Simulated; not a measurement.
**Pd, hcp: geometry optimisation**

All numbers below come from an electronic-structure code, DFT, PBEsol, plane waves (420 eV) with PAW, scalar-relativistic. (PAW data from PBE, frozen cores regenerated.)

k-point mesh 13×13×7, Fermi-Dirac smearing 0.05 eV, starting moments 0.50, -0.50 μB. Cell and atoms relax.

Starting structure:

```
Pd
1.0
     2.75050    0.00000    0.00000
    -1.37525    2.38200    0.00000
     0.00000    0.00000    4.49157
Pd
2
Direct
  0.33333 0.66667 0.25000
  0.66667 0.33333 0.75000
```

Task: What cell does the relaxation end in?

Result: P6_3/mmc with a = 2.717 Å, c = 4.573 Å (c/a = 1.683); 14.62 Å³ per atom against 14.71 at the start (-0.6 %).

Task: How much energy does the relaxation gain?

Result: 4.2 meV per atom.

Task: Which magnetic state does it end in?

Result: non-magnetic.

The PBEsol relaxation behind this (2 atoms in its input) took 16 s of wall time on 2 threads of Intel Xeon 6975P-C (Granite Rapids). The host was shared, and the program was a development build.
